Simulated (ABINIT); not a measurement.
The system is CoP.

```
Co P
1.0
     2.73911    0.00000    0.00000
     0.00000    2.73911    0.00000
     0.00000    0.00000    2.96042
Co P
1 1
Direct
  0.00000 0.00000 0.00000
  0.50000 0.50000 0.50000
```

The cell was built by a generator and needn't be a form met in nature.

Base run:

- Program: ABINIT 10.8.3 (patched build)
- Functional: LDA
- Potentials or basis: JTH PAW PBE v2.0
- Cutoff: 844 eV
- k mesh: 8 × 8 × 7
- Occupations: fermi-dirac, width 0.05 eV
- Spin: collinear spin, ferromagnetic start
- Starting moments: [2.0, 0.0] μB

Its results: band gap on the k mesh none (metal or under the smearing width); pressure -11.1 GPa; net moment 0.29 μB per cell; site moments Co +0.29; P +0.00 μB.

Task: The run is repeated on the same cell with these changes: functional from LDA to PBEsol. What comes out?

Result: Band gap on the k mesh none (metal or under the smearing width); pressure -7.2 GPa; net moment 0.40 μB per cell; site moments Co +0.40; P +0.01 μB.

PBEsol binds less tightly than LDA, so the same cell stands under more pressure.

Caveats: the PAW data sets were made with another functional, which shifts forces and pressure a little; a cell with one magnetic atom can't hold antiferromagnetic order, which such compounds often take (some runs).

Wall-clock times with 2 atoms in the input: LDA band structure, 2 min; PBEsol band structure, 2.4 min. They ran on one thread of Arm Neoverse V2. Launch command: `abinit run.abi > log 2>&1`. The times give a sense of scale, and aren't a controlled comparison. The hosts were shared with other jobs, which can slow a run.
